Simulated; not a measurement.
Method: DFT PBE, scalar-relativistic, plane waves, PAW. Several structures of Si3P2 were relaxed, and the powder pattern of one of them was computed from 10° to 70° in 2θ (λ = 1.5406 Å; lines under 1 % are left out).

Cu Kα1 powder pattern (kinematic, no thermal factors).
```tsv
2θ (°)	relative intensity
13.27	16
25.76	18
26.73	29
29.08	26
36.75	64
37.46	19
39.24	71
40.57	52
46.02	100
48.68	13
52.95	57
54.84	1
55.07	1
55.89	25
59.79	3
60.29	10
61.55	6
61.76	3
66.65	6
68.05	2
68.77	42
```

**Question.** Which structure gives it?
A.

Space group I4/mmm (No. 139). a = 4.571 Å, b = 4.571 Å, c = 7.682 Å, α = 90.00°, β = 90.00°, γ = 90.00°
```json
{"atom": "Si", "site": "2a", "symmetry": "4/mmm", "x": "0.0000", "y": "0.0000", "z": "0.0000"}
{"atom": "Si", "site": "4e", "symmetry": "4mm", "x": "0.0000", "y": "0.0000", "z": "0.3470"}
{"atom": "P", "site": "4d", "symmetry": "-4m2", "x": "0.0000", "y": "0.5000", "z": "0.2500"}
```

B.

Space group P-6m2 (No. 187). a = 3.814 Å, b = 3.814 Å, c = 7.567 Å, α = 90.00°, β = 90.00°, γ = 120.00°
```tsv
atom	site	symmetry	x	y	z
Si	2g	3m.	0.0000	0.0000	0.3340
Si	1a	-6m2	0.0000	0.0000	0.0000
P	1f	-6m2	0.6667	0.3333	0.5000
P	1e	-6m2	0.6667	0.3333	0.0000
```

C.

Space group P-4m2 (No. 115). a = 3.456 Å, b = 3.456 Å, c = 6.665 Å, α = 90.00°, β = 90.00°, γ = 90.00°
| atom | site | symmetry | x | y | z |
| --- | --- | --- | --- | --- | --- |
| Si | 1a | -4m2 | 0.0000 | 0.0000 | 0.0000 |
| Si | 2g | 2mm. | 0.5000 | 0.0000 | 0.7055 |
| P | 2g | 2mm. | 0.5000 | 0.0000 | 0.3283 |

**Answer.** C. Its strongest line, at 2θ = 46.02°, has d = λ/(2 sin θ) = 1.971 Å and is the (1 1 2) reflection of the conventional P-4m2 cell with a = 3.456 Å, c = 6.665 Å. The others have their strongest lines at 39.4° (A); 27.0° (B).

The cells needn't be stable.
